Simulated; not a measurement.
Computed with DFT PBE, scalar-relativistic, plane waves, PAW. Settings: cutoff 420 eV, Γ-centred meshes spaced at most about 0.3 Å⁻¹, and about 0.25 Å⁻¹ or finer for metals (2π included), Gaussian smearing. No spin polarisation.

All energies are static (0 K, no zero-point motion).

Compare these two cells of Li₃Y, each relaxed at this level.

A.

```xyz
4
Lattice="-2.2333 2.2333 4.6392 2.2333 -2.2333 4.6392 2.2333 2.2333 -4.6392" Properties=species:S:1:pos:R:3 pbc="T T T"
Li    2.2333    0.0000    2.3196
Li    0.0000    2.2333    2.3196
Li    0.0000    0.0000    0.0000
Y     0.0000    0.0000    4.6392
```

B.

```xyz
8
Lattice="5.6124 0.0000 0.0000 0.0000 5.6124 0.0000 0.0000 0.0000 5.6124" Properties=species:S:1:pos:R:3 pbc="T T T"
Li    0.0000    2.8062    1.4031
Li    0.0000    2.8062    4.2093
Li    1.4031    0.0000    2.8062
Li    4.2093    0.0000    2.8062
Li    2.8062    4.2093    0.0000
Li    2.8062    1.4031    0.0000
Y     0.0000    0.0000    0.0000
Y     2.8062    2.8062    2.8062
```

Question: Which form is favoured at zero pressure, and by what margin per atom?

Answer: B is lower, by 16 meV/atom. A has the TiAl3 (D0_22) type, space group I4/mmm (No. 139), 23.1 Å³/atom and no gap on its mesh; B has the A15 type, space group Pm-3n (No. 223), 22.1 Å³/atom and no gap. Counting all near atoms (those within 1.25 times the shortest distance at each site; a plus sign parts nearer from farther groups), A has Li 12, Y 12 and B has Li 2+12, Y 12. The denser one is the lower, and pressure would at first widen the difference. Even the lower one lies +0.16 eV/atom against the reference forms of the elements (uncorrected), so neither is stable at this level. In A, Li on a site of symmetry -4m2 has 8 Li at 3.16–3.22 Å and 4 Y at 3.22 Å; Li on a site of symmetry 4/mmm has 4 Y at 3.16 Å and 8 Li at 3.22 Å; Y is surrounded by 12 Li at 3.16–3.22 Å. In B, Li is surrounded by 2 Li at 2.81 Å, 4 Y at 3.14 Å and 8 Li at 3.44 Å; Y is surrounded by 12 Li at 3.14 Å. Both come from invented guesses. The lowest form computed isn't among them: it has space group Cmcm (No. 63), 23.5 Å³/atom and lies 59 meV/atom below the best shown.

For metals, differences of a few meV/atom aren't resolved. Cells relaxed within their symmetry can be saddle points. Some structure types and database cells were kept out of the candidates from the start, so a known form may be missing.
